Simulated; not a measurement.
Input

```yaml
crystal:
  lattice:
    - [-3.3189826172, 3.4103898565, 2.5825611888]
    - [3.4103898565, -3.3189826172, 2.5825611888]
    - [6.221115212, 6.221115212, -2.4151486626]
  atoms:
    - { symbol: Rb, position: [0.0054290861, 0.9945709139, 0.0] }
    - { symbol: Rb, position: [0.7445709139, 0.2554290861, 0.5] }
hamiltonian:
  xc: revpbe
  pseudopotentials:
    kind: paw
    paw:
      Rb: "pseudopotentials/Rb.paw"
basis:
  ecutwfc: 420
  fft_grid_basis: typed
kpoints:
  mp_grid: { grid: [8, 8, 4], shift: [0, 0, 0] }
magnetization:
  spin_polarized: false
scf:
  occupations: { method: fermi_dirac, width: 0.1 }
  lower_state_search: "off"
output:
  stress: true
```

Terminal output

```
Engine: dft, aarch64-unknown-linux-gnu
Pseudopotentials: kind: paw
Pseudopotential: Rb, paw, valence charge 9, recommended cutoff 420 eV (normal) 
Functional definition: revPBE
  parameter kappa = 1.245
  parameter beta = 0.06672455060314922
  exchange = pbe_x(kappa = kappa, mu = beta*pi^2/3)
  correlation = pbe_c(beta = beta)
Crystal: 2 atoms, lattice volume = 217.719 Å³
Basis set: ecut = 420 eV, 4243 PW (Γ)
Bands: 13, of which v1, the nominal top of the filled ones, is band 9 counted from 1 (8 counted from 0)
Symmetry: 4 space group operations
Space group: C2/c (ITA 15), of the structure as read, at distance tolerance 6.0e-5 Å
k-points: 78 of 256
Non-local potential: Rb, projectors of the file, l = 0: 3, l = 1: 2, l = 2: 2
PAW form: soft (Blöchl's): semilocal exchange-correlation on the pseudo side does not see the compensation charge
PAW frozen core: Rb, regenerated for the run's functional, and the local potential with it (the file was generated under x = pbe(κ = 0.804, μ = 0.2195149727645171), c = pbe(β = 0.06672455060314922))
PAW one-centre angular grid: Rb, 110 points (default); XC on 64 Gauss nodes
Initial density: superposition of atomic densities (neutral atoms: chi_scale 0, normalization atom), corrected by the library's trained network
Initial wavefunctions: pseudopotential atomic-orbital guess
Functional: x = revpbe(κ = 1.245, μ = 0.2195149727645171), c = pbe(β = 0.06672455060314922)
SCF iter   1: F=—  HF=-6544.396954 eV  |F-HF|=—  |Δ(HF+E_count)|=         —  Δρ=7.85e-4  dr2=1.53e-3  ethr=1.77e-3  ⟨swp⟩=7.3  Hψ=6678  notcnv=0
SCF iter   2: F=—  HF=-6544.398970 eV  |F-HF|=—  |Δ(HF+E_count)|=   2.02e-3  Δρ=5.80e-4  dr2=8.13e-4  ethr=8.50e-6  ⟨swp⟩=2.3  Hψ=2268  notcnv=0
SCF iter   3: F=—  HF=-6544.399651 eV  |F-HF|=—  |Δ(HF+E_count)|=   6.81e-4  Δρ=2.05e-4  dr2=1.43e-4  ethr=4.52e-6  ⟨swp⟩=1.9  Hψ=1118  notcnv=0
SCF iter   4: F=—  HF=-6544.399707 eV  |F-HF|=—  |Δ(HF+E_count)|=   5.66e-5  Δρ=1.71e-4  dr2=7.46e-5  ethr=7.93e-7  ⟨swp⟩=1.8  Hψ=1098  notcnv=0
SCF iter   5: F=—  HF=-6544.399727 eV  |F-HF|=—  |Δ(HF+E_count)|=   2.00e-5  Δρ=2.56e-5  dr2=3.20e-6  ethr=4.15e-7  ⟨swp⟩=1.9  Hψ=1119  notcnv=0
SCF iter   6: F=—  HF=-6544.399729 eV  |F-HF|=—  |Δ(HF+E_count)|=   1.88e-6  Δρ=7.82e-6  dr2=1.70e-7  ethr=1.78e-8  ⟨swp⟩=2.8  Hψ=1826  notcnv=0
SCF iter   7: F=-6544.399730 eV  HF=-6544.399730 eV  |F-HF|=1.99e-8  |Δ(HF+E_count)|=   2.96e-7  Δρ=2.71e-6  dr2=3.01e-8  ethr=5.56e-10  ⟨swp⟩=4.7  Hψ=3644  notcnv=0
SCF 1 converged in 7 iterations: F = -6544.399730 eV  dr2 = 3.01e-8
SCF converged after 7 iterations
Free energy (F): -6544.399730 eV
Harris-Foulkes:  -6544.399730 eV  (|F-HF|=1.99e-8)
Internal energy: -6544.334573 eV  (E = F + TS)
E sigma→0 (E₀):  -6544.367151 eV
Entropy (-TS):   -0.065156 eV (-32.578 meV/atom)
Fermi energy:    1.362705 eV
--- Per-component energies (eV) ---
  E_band       = -250.739494
  E_kinetic    = 381.220097
  E_local      = -1490.076616  (includes V_loc(G=0)·N_el)
  E_nonlocal   = 345.235711
  E_hartree    = 427.907718
  E_xc         = -259.198471
  E_vxc        = -270.176080  (∫ρ·V_xc dr)
  E_paw        = -5244.541809  (= ΣΔE_a)
  E_vpaw       = -72.755777  (= ΣTr[D̂ρ^β])
  E_aug_tail   = -0.000001  (compensation charges beyond the density's cutoff)
  E_ewald      = -704.786563
  E_core_change = -0.094639  (= ΣΔE_core)
  E_smearing   = -0.065156  (= −TS)
  E_closure    = -0.000000  (closes the sum)
  Σ components = -6544.399730   (vs F -6544.399730, Δ=0.00e0)
--- Stress (GPa, compression-positive) ---
       -0.165819      -0.013554       0.010526
       -0.013554      -0.165819       0.010526
        0.010526       0.010526      -0.157127
  P = ⅓ Tr σ = -0.1629 GPa (-1.629 kbar)
```

Timing: the revPBE equation of state behind this (2 atoms in its input) took 4.6 s of wall time on 2 threads (processor not recorded). The program was a development build.
